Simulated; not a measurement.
Two states of Ca$_{2}$CoCuO$_{2}$

```
CELL_PARAMETERS angstrom
-0.02014 -0.08856 3.28307
0.01467 -3.88498 0.10269
6.14702 1.96302 -1.73069
ATOMIC_POSITIONS crystal
Ca 0.66573 0.15836 0.30699
Ca 0.34180 0.85552 0.70117
Cu 0.00375 0.49785 0.99342
O 0.83372 0.34926 0.67627
Co 0.15723 0.65840 0.31537
O 0.99694 0.99201 0.00097
```

The numbers come from plane-wave PAW DFT: PBE, with U_eff = 1.69 eV on Co d, U_eff = 3.13 eV on Cu d, V = 1.55 eV between Co d and O p within 3.245 Å (all-electron-ortho-atomic projectors), 420 eV, 6×5×3 (shifted by 0.5, 0.5, 0.5 steps) k points, gaussian occupations (width 0.0372 eV). Nothing was relaxed.

State A: Co5 up (collinear spin). State B: no moments (no spin polarisation).

Which state is lower, and how do they differ?

State A is lower by 41.3 meV an atom at zero smearing.

```
state  free energy (meV/atom)  largest moment in a small sphere (μB)  net moment (μB/cell)  gap on mesh (eV)  pressure (GPa)  largest force (eV/Å)
    A                     0.0                                   0.94                  1.07             metal            17.7                  4.27
    B                    41.2                                   0.00                  0.00             metal            15.7                  4.25
```

Origin: a cell with a point defect, so it need not be a known compound. Caveats: another magnetic order, which this cell may not hold, can open a gap; the k mesh is coarse if the cell is a metal; atoms or cell far from equilibrium.

Of two timed runs behind this (inputs of 6 atoms), the shorter took 44 s of wall time and the longer 68 s, on one thread (processor not recorded). The program was a development build.
